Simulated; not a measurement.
## Br started on an O site in monoclinic HfO2, 96 atoms, charge +1 (first site at 0.464, 0.419, 0.580 in fractions of the cell)

All numbers come from an electronic-structure code (PAW, plane waves, no spin–orbit coupling) at the single k point (¼, ¼, ¼) without its symmetry partners. The atoms were relaxed with PBEsol in a fixed cell; other functionals are single points on those atoms unless said otherwise. The valence top and gap of the host come from its small cell on a dense mesh, with the band extrema sought between the mesh points, lined up by the mean potential, PBEsol gap 3.97 eV, HSE06 gap 5.67 eV. The charge correction uses an assumed dielectric constant of 18.

Cell: a = 10.192 Å, b = 10.353 Å, c = 10.541 Å, α = 90.00°, β = 99.61°, γ = 90.00°.

Nearest atoms after relaxation, from the placed atom (for vacancies from the middle of the vacant sites): Hf at 2.48 Å, Hf at 2.48 Å, O at 2.60 Å, Hf at 2.69 Å, O at 2.71 Å, O at 2.72 Å, O at 2.79 Å, O at 2.88 Å.

Chemical potentials μ are those of reference phases of the elements at zero temperature by the same functional (the usual solids, diamond for C, grey Sn, and the molecules H2, N2, O2, F2, Cl2, Br2 and S8).

```tsv
functional	E(defect) − E(host) − Σ nμ + q·E_VBM (eV)	monopole (eV)	alignment (eV)	formation energy at E_F = VBM (eV)	moment (μB)	wall time, shared host
PBEsol	3.18	0.11	0.08	3.37	0 (no spin)	8.8 s on NVIDIA GB200 (relaxation)
HSE06	2.74	0.11	0.09	2.94	0 (no spin)	53 s on NVIDIA GB200
```

HSE06 one-electron levels near the gap (the ten most localised at most), from the host's valence top, not corrected for the charge's images:

```tsv
level (eV)	spin	filling	atoms sharing it	element of the atom with most weight
-0.24	both	2.00	36.7	spread
-0.16	both	2.00	21.7	O
-0.05	both	2.00	20.1	O
0.01	both	2.00	10.9	O
0.17	both	2.00	8.5	Br
5.81	both	0.00	24.9	Hf
```

All elements are taken at their own reference at once; growth conditions shift these energies, within the limits that competing phases set.

One k point and a cell of this size can leave errors of several tenths of an eV in such numbers.
